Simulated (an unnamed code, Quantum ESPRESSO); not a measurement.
# Tuning the work function of Ti(0001), part 3 of 9

Aim: how a monolayer of each of several elements shifts the work function of Ti(0001).

Quantum ESPRESSO 7.5; plane-wave DFT, PBE, GBRV ultrasoft pseudopotentials; geometry by the unnamed code with PAW datasets.

So far. Step 3 (SCF with pw.x, clean face): The run needed 27 iterations to bring the estimated error under 1e-07 Ry; the largest force on any atom, held or free, is 0.67 eV/Å. Step 3 (SCF with pw.x, clean face): Inside the slab this potential holds the local part of the pseudopotentials, which can be repulsive at the nuclei; only its value in the vacuum has a meaning of its own.

## 4. Projections on atomic orbitals, clean face

projwfc.x splits the states by atom and orbital; the spilling says how much the atomic basis misses.

Contents of clean.pdos.in:

```
&projwfc
  prefix = 'clean.esm'
  outdir = './out'
  filpdos = 'clean.pdos'
  Emin = -12.429
  Emax = -0.429
  DeltaE = 0.1
  ngauss = 0
  degauss = 0.01
/
```

Started as:

```sh
OMP_NUM_THREADS=1 mpirun -n 2 projwfc.x -in clean.pdos.in > clean.pdos.out
```

Numbers of over 12 decimals in the logs are rounded to 6 here.

The program printed:

```text
[banner, memory and clock lines left out]
Program PROJWFC v.7.5 starts

          URL

     ./out/clean.esm.save/

     IMPORTANT: XC functional enforced from input :
     Exchange-correlation= PBE
                           (   1   4   3   4   0   0   0)
     Any further DFT definition will be discarded
     Please, verify this is what you really want

     Check: negative core charge=   -0.000004

     negative rho (up, down):  6.192E-03 0.000E+00

     Gaussian broadening (read from input): ngauss,degauss=   0    0.010000

     Calling projwave ....

  Problem Sizes
  natomwfc =           40
  nbnd     =           29
  nkstot   =           19
  npwx     =         2544
  nkb      =           72

     Atomic states used for projection
     (read from pseudopotential files):

     state #   1: atom   1 (Ti ), wfc  1 (l=0 m= 1)
     state #   2: atom   1 (Ti ), wfc  2 (l=1 m= 1)
     state #   3: atom   1 (Ti ), wfc  2 (l=1 m= 2)
     state #   4: atom   1 (Ti ), wfc  2 (l=1 m= 3)
     state #   5: atom   1 (Ti ), wfc  3 (l=0 m= 1)
     state #   6: atom   1 (Ti ), wfc  4 (l=2 m= 1)
     state #   7: atom   1 (Ti ), wfc  4 (l=2 m= 2)
     state #   8: atom   1 (Ti ), wfc  4 (l=2 m= 3)
     state #   9: atom   1 (Ti ), wfc  4 (l=2 m= 4)
     state #  10: atom   1 (Ti ), wfc  4 (l=2 m= 5)
     state #  11: atom   2 (Ti ), wfc  1 (l=0 m= 1)
     state #  12: atom   2 (Ti ), wfc  2 (l=1 m= 1)
     state #  13: atom   2 (Ti ), wfc  2 (l=1 m= 2)
     state #  14: atom   2 (Ti ), wfc  2 (l=1 m= 3)
     state #  15: atom   2 (Ti ), wfc  3 (l=0 m= 1)
     state #  16: atom   2 (Ti ), wfc  4 (l=2 m= 1)
     state #  17: atom   2 (Ti ), wfc  4 (l=2 m= 2)
     state #  18: atom   2 (Ti ), wfc  4 (l=2 m= 3)
     state #  19: atom   2 (Ti ), wfc  4 (l=2 m= 4)
     state #  20: atom   2 (Ti ), wfc  4 (l=2 m= 5)
     state #  21: atom   3 (Ti ), wfc  1 (l=0 m= 1)
     state #  22: atom   3 (Ti ), wfc  2 (l=1 m= 1)
     state #  23: atom   3 (Ti ), wfc  2 (l=1 m= 2)
     state #  24: atom   3 (Ti ), wfc  2 (l=1 m= 3)
     state #  25: atom   3 (Ti ), wfc  3 (l=0 m= 1)
     state #  26: atom   3 (Ti ), wfc  4 (l=2 m= 1)
     state #  27: atom   3 (Ti ), wfc  4 (l=2 m= 2)
     state #  28: atom   3 (Ti ), wfc  4 (l=2 m= 3)
     state #  29: atom   3 (Ti ), wfc  4 (l=2 m= 4)
     state #  30: atom   3 (Ti ), wfc  4 (l=2 m= 5)
     state #  31: atom   4 (Ti ), wfc  1 (l=0 m= 1)
     state #  32: atom   4 (Ti ), wfc  2 (l=1 m= 1)
     state #  33: atom   4 (Ti ), wfc  2 (l=1 m= 2)
     state #  34: atom   4 (Ti ), wfc  2 (l=1 m= 3)
     state #  35: atom   4 (Ti ), wfc  3 (l=0 m= 1)
     state #  36: atom   4 (Ti ), wfc  4 (l=2 m= 1)
     state #  37: atom   4 (Ti ), wfc  4 (l=2 m= 2)
     state #  38: atom   4 (Ti ), wfc  4 (l=2 m= 3)
     state #  39: atom   4 (Ti ), wfc  4 (l=2 m= 4)
     state #  40: atom   4 (Ti ), wfc  4 (l=2 m= 5)

[... projections of each state ...]
Lowdin Charges:

     Atom #   1: total charge =  11.6576, s =  3.0896,
     Atom #   1: total charge =  11.6576, p =  5.9901, pz=  1.9970, px=  1.9966, py=  1.9966,
     Atom #   1: total charge =  11.6576, d =  2.5778, dz2=  0.4507, dxz=  0.5027, dyz=  0.5027, dx2-y2=  0.5609, dxy=  0.5609,
     Atom #   2: total charge =  11.6402, s =  3.0470,
     Atom #   2: total charge =  11.6402, p =  5.9908, pz=  1.9967, px=  1.9970, py=  1.9970,
     Atom #   2: total charge =  11.6402, d =  2.6023, dz2=  0.5721, dxz=  0.4701, dyz=  0.4701, dx2-y2=  0.5450, dxy=  0.5450,
     Atom #   3: total charge =  11.6593, s =  3.0400,
     Atom #   3: total charge =  11.6593, p =  5.9896, pz=  1.9959, px=  1.9969, py=  1.9969,
     Atom #   3: total charge =  11.6593, d =  2.6297, dz2=  0.5834, dxz=  0.4861, dyz=  0.4861, dx2-y2=  0.5370, dxy=  0.5370,
     Atom #   4: total charge =  11.6898, s =  3.0900,
     Atom #   4: total charge =  11.6898, p =  5.9883, pz=  1.9958, px=  1.9962, py=  1.9962,
     Atom #   4: total charge =  11.6898, d =  2.6116, dz2=  0.4971, dxz=  0.4973, dyz=  0.4973, dx2-y2=  0.5599, dxy=  0.5599,
     Spilling Parameter:   0.0282

Note: The following floating-point exceptions are signalling: IEEE_DIVIDE_BY_ZERO IEEE_UNDERFLOW_FLAG
Note: The following floating-point exceptions are signalling: IEEE_DIVIDE_BY_ZERO IEEE_UNDERFLOW_FLAG
```

Read from the output:

```
spilling of the projection : 0.0282
```

Projected DOS an atom over height of the atomic layer and energy from the Fermi level. Columns are the atomic layers from the bottom up.

Ten even steps from '0' (0.00 states/eV) to '9' (2.53 states/eV), each cell a mean:
```
9658
9447
5335
7766
4344
3443
3444
2343
1221
1001
1111
0000
0000
0000
0000
0000
0000
0000
0000
0000
0000
0000
```
Columns: height of the atomic layer (Å) from -3.46 to 3.46 (not evenly spaced); rows upwards: energy from the Fermi level (eV) from -8.00 to 0.500.

The atomic orbitals miss 2.8 % of the occupied states, so charges and projections are rough.

## 5. Relaxation with the unnamed code, P overlayer

Level of this step: plane-wave DFT, PBE, unnamed-code PAW (unnamed code).

System of this step: Ti(0001), 4 layers, one monolayer of P on fcc sites. The cell holds 5 atoms: 4 Ti and 1 P. Cell: a = 2.950 Å, b = 2.950 Å, c = 26.027 Å, α = 90.0°, β = 90.0°, γ = 60.0°. It derives from Ti. Vacuum lies along c.

Contents of input.yaml:

```yaml
crystal:
  lattice:
    - [2.95, 0.0, 0.0]
    - [1.475, 2.5547749412, 0.0]
    - [0.0, 0.0, 26.0269]
  atoms:
    - { symbol: Ti, position: [0.6666666667, 0.6666666667, 0.3189008295] }
    - { symbol: Ti, position: [0.0, 0.0, 0.4088961805] }
    - { symbol: Ti, position: [0.6666666667, 0.6666666667, 0.4988915315] }
    - { symbol: Ti, position: [0.0, 0.0, 0.5888868824] }
    - { symbol: P, position: [0.3333333333, 0.3333333333, 0.6678907714] }
kpoints:
  mp_grid: { grid: [12, 12, 1] }
hamiltonian:
  xc: pbe
scf:
  occupations: { method: fermi_dirac, width: 0.1 }
  convergence: { dr2_threshold: 1.0e-08 }
efield:
  axis: 3
  dipole_correction: true
  ramp_position: 0.97
  ramp_width: 0.04
relax:
  f_tol: 0.01
  constraints: [{ sites: [0, 1] }]
output:
  write_potential: true
  write_density: true
  volumetric_format: npy
```

Started as:

```sh
dft run input.yaml --threads 2 --pin off --max-ram 4096MiB --backend cpu --events-out ev --progress --plain --runs-dir out
```

The program printed:

```text
[...]
Crystal: 5 atoms, lattice volume = 196.154 Å³
Basis set: ecut = 420 eV, 3783 PW (Γ), exchange–correlation on 40×40×360 points (8 copies of the dense FFT grid, shifted against one another)
Bands: 32, of which v1, the nominal top of the filled ones, is band 27 counted from 1 (26 counted from 0)
Symmetry: 6 space group operations
[...]
F+E_penalty+E_count = -10753.54322362 eV   max|allowed force component| = 9.302e-3 eV/Å
  atoms:
    - { symbol: Ti, position: [0.666667, 0.666667, 0.3189008295] }
    - { symbol: Ti, position: [-1.850371707762447e-17, -1.8503717077624474e-17, 0.408896] }
    - { symbol: Ti, position: [0.666667, 0.666667, 0.500305] }
[...]
- { symbol: P, position: [0.333333, 0.333333, 0.665683] }
[key lines of the parts left out:]
SCF converged after 7 iterations
Free energy (F): -10753.543224 eV
Fermi energy:    2.653382 eV
Dipole field:    D = -0.051084 V/Å  (p = -0.055375 e·Å, saw-weighted, corrected)
Work function:   Φ+ = 5.7420 eV   Φ− = 4.4124 eV
```

Elapsed: 18 s, on 2 threads; peak memory 0.44 GiB; 36 s of CPU time.

Step by step:

```csv
step,energy less that of the first step (eV),largest force component (eV/Å)
1,0.0000,0.2796
2,-0.0013,0.3343
3,-0.0123,0.0337
4,-0.0124,0.0093
```

Forces are held to the 6 operations that the run works with; a distortion that breaks them can't arise in this run.

The atoms that moved most (Å):

```csv
atom,dx,dy,dz,length
P5,0.000,0.000,-0.057,0.057
Ti3,0.000,0.000,0.037,0.037
Ti4,0.000,0.000,-0.020,0.020
```

Final coordinates:

```cif
data_structure
_symmetry_space_group_name_H-M 'P 1'
_symmetry_Int_Tables_number 1
_cell_length_a 2.9500
_cell_length_b 2.9500
_cell_length_c 26.0269
_cell_angle_alpha 90.000
_cell_angle_beta 90.000
_cell_angle_gamma 60.000
_cell_volume 196.15
loop_
_atom_site_label
_atom_site_type_symbol
_atom_site_fract_x
_atom_site_fract_y
_atom_site_fract_z
_atom_site_occupancy
Ti1 Ti 0.66667 0.66667 0.31890 1
Ti2 Ti 0.00000 0.00000 0.40890 1
Ti3 Ti 0.66667 0.66667 0.50031 1
Ti4 Ti 0.00000 0.00000 0.58811 1
P5 P 0.33333 0.33333 0.66568 1
```

The relaxation lowers the energy by 2 meV an atom. Held were the atoms numbered 1 and 2; the forces quoted are those on the free ones.

Numbers from this step:

* free energy: -10753.5432 eV
* energy at zero smearing: -10753.4247 eV
* smearing term TS: 0.2370 eV
* Fermi energy: 2.653 eV
* work function of the upper face: 5.742 eV
* work function of the lower face: 4.412 eV
* dipole along the normal: -0.05538 e·Å

(Part 3 of 9 ends here.)

[Logs are printed without paths, hosts, clocks, repeated set-up lines and the standing remarks that a program may print on its own settings, such as how far it seeks lower states.]

[Hosts, paths, dates, database ids (printed as entryN), source tags and the programs' standing remarks are cut or masked in the printed files.]

[Maps of the electrostatic potential energy from the unnamed code leave out the sawtooth potential of an applied field or a dipole correction, so their vacuum need not be flat; planar profiles and work functions include it.]
